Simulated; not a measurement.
# Ga-71 NMR of the central transition in LiGaSi2O6

Cell: a COD entry (perhaps calculated rather than measured) whose atoms were relaxed with PBE, the cell held.

Space group C2/c (No. 15); a = 9.6010, b = 8.8390, c = 5.1030 Å, β = 110.70°.

| site | Wyckoff | site symmetry | x | y | z |
| --- | --- | --- | --- | --- | --- |
| Li | 4e | 2 | 0.5000 | 0.7439 | 0.7500 |
| Ga | 4e | 2 | 0.5000 | 0.3923 | 0.7500 |
| Si | 8f | 1 | 0.3013 | 0.0910 | 0.7544 |
| O9 | 8f | 1 | 0.1171 | 0.0823 | 0.6416 |
| O13 | 8f | 1 | 0.3710 | 0.2559 | 0.8529 |
| O17 | 8f | 1 | 0.3602 | 0.0286 | 0.5128 |

One atom of each set is listed; the run and its k-mesh use a cell of 20 atoms with edges of 6.53, 6.53, 5.10 Å.

Level of theory: DFT, r2SCAN, plane waves and PAW, scalar-relativistic, 500 eV cutoff, Γ-centred 4×4×5 k-points, Fermi–Dirac smearing 0.02 eV.

Ga-71 has I = 3/2 and Q = 107.0 mb (Pyykkö 2018); at 11.7 T its Larmor frequency is ν₀ = 152.3 MHz. Only the quadrupole interaction is simulated: positions count from each site's isotropic chemical shift, and shift anisotropy, dipolar and J coupling are left out.

(1) What does the Ga-71 spectrum (static powder) show for each site?

Answers

(1) 

```
site         first shell  C_Q (MHz)     η  P_Q (MHz)  δ_QIS (ppm)  breadth (kHz)
  Ga  6 O at 1.93–2.20 Å      -14.0  0.47       14.6         -228            240
```

δ_QIS = −(ν_Q²/30ν₀²)[I(I+1) − 3/4](1 + η²/3) × 10⁶ ppm with ν_Q = 3|C_Q|/[2I(2I−1)]; it falls as 1/B₀² in ppm, and the breadth as 1/B₀ in kHz.

The largest force is 0.3 eV/Å, so the atoms aren't at the calculated equilibrium and relaxing them would move these values. The database positions were far from equilibrium, so the relaxed structure may not be the compound's real one.

The run took 78 s of wall time (78 s of CPU time) and 1.1 GiB at its peak, on 1 thread of Intel Xeon Platinum 8488C (Sapphire Rapids) (x86_64; 48 cores open to the job, memory cap 3.0 GiB, no GPU), a shared host with a load of 0.8 a core.
